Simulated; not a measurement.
A set of 12 reactions (hydrogen abstraction), with CCSD(T)/CBS values in kJ/mol:

```
                                                        reaction      ΔE
             `C[SiH3]` + `F[C](F)F`• → `[CH2][SiH3]`• + `FC(F)F`   -22.6
                   `[OH][InH][Br]` + Cl• → `[OH][In][Br]`• + HCl  -150.1
                            `C#COC=O` + Cl• → `C#CO[C]=O`• + HCl     5.9
                              `[OH][Na]` + F• → `[O][Na]`• + H–F   -72.3
                 `C[SiH3]` + `F[C](F)F`• → `C[SiH2]`• + `FC(F)F`   -68.6
                                  `[BH]` + `[SiH3]`• → B• + SiH₄   -50.0
                       `[F][AlH][F]` + Cl• → `[F][Al][F]`• + HCl   -74.2
               `[SiH3][SiH3]` + `[CH3]`• → `[SiH2][SiH3]`• + CH₄   -78.7
          `[F][AlH][F]` + `F[C](F)F`• → `[F][Al][F]`• + `FC(F)F`  -100.8
`N[Si](F)(Cl)Cl` + `F[C](F)F`• → `[NH][Si](F)(Cl)Cl`• + `FC(F)F`    36.7
                         `C[SiH3]` + `[CH3]`• → `C[SiH2]`• + CH₄   -62.0
                            `[GeH3][I]` + H• → `[GeH2][I]`• + H₂   -89.5
```

Program: an electronic-structure code. Geometries: PBE0-D4/def2-TZVP. ΔE: electronic, gas phase. CCSD(T)/CBS is the MP2 limit (def2-TZVPP, def2-QZVPP) plus CCSD(T) − MP2 in def2-TZVPP, frozen cores. Small cases extrapolate CCSD(T) itself. Functionals use def2-TZVPP. B3LYP here is the variant with VWN-RPA as its local correlation; programs differ in this. Open shells (•) are unrestricted, without spin–orbit coupling. Spin–orbit coupling would lower the free atoms: a little for B, Cl, F. Elements past krypton have def2 core potentials. Bonds to Br, Ge, I, In, Na are less sure, by a few kJ/mol each and by 10 to 20 or more in all where they break to atoms, as the def2 sets lack core-valence functions. Scalar relativity is left out up to krypton. Each species was taken in one conformer, which may not be the lowest.

Question: Give the mean, mean absolute and largest difference (level minus CCSD(T)/CBS, kJ/mol) for: BLYP-D4, r2SCAN-D4, PBE0-D4, B3LYP-D4, r2SCANh-D4, CAM-B3LYP-D4, ωB97X-V, revPBE, BLYP, PBE0, CCSD/def2-SVP, MP2/def2-TZVPP, SCS-MP2/def2-TZVPP, MP2/CBS(def2). (Estimate.)

Answer: Computed: 
```csv
level,mean,mean absolute,largest
BLYP-D4,-4.7,11.0,-25.7
r2SCAN-D4,-3.0,8.2,-18.2
PBE0-D4,-2.4,6.1,-13.5
B3LYP-D4,-1.3,6.3,-18.1
r2SCANh-D4,-1.6,6.7,-13.4
CAM-B3LYP-D4,1.7,4.9,8.6
ωB97X-V,3.1,5.1,10.2
revPBE,-7.0,13.1,-27.5
BLYP,-5.1,11.6,-27.6
PBE0,-2.6,6.3,-13.9
CCSD/def2-SVP,9.7,11.2,33.6
MP2/def2-TZVPP,-0.8,7.2,12.4
SCS-MP2/def2-TZVPP,2.1,4.4,12.3
MP2/CBS(def2),-2.3,8.5,16.8
```

The largest T1 diagnostic in the set is 0.021, for `C#CO[C]=O`• (customary mark 0.045).

CCSD(T)/CBS is a level of theory with its own doubt, and the functionals carry their triple-zeta basis error, so these figures describe this set and don't rank the functionals.

Wall times of runs on species here (2 to 8 atoms): CCSD(T)/def2-SVP single point (27 runs), 0.1 to 18 s each; PBE0-D4/def2-TZVPP single point (27 runs), 0.05 to 6.5 s each; r2SCANh-D4/def2-TZVPP single point (27 runs), 0.2 to 9 s each; wB97X-V/def2-TZVPP single point (27 runs), 0.15 to 15 s each; MP2/def2-QZVPP single point (10 runs), 6.5 to 17 s each; PBE0-D4/def2-TZVP vibrational analysis (26 runs), 0.15 s to 3.4 min each. They ran on 2 to 4 threads of various AMD EPYC, Arm Neoverse and Intel Xeon processors (where recorded). Some hosts were shared, so the times are rough. The program was a development build.
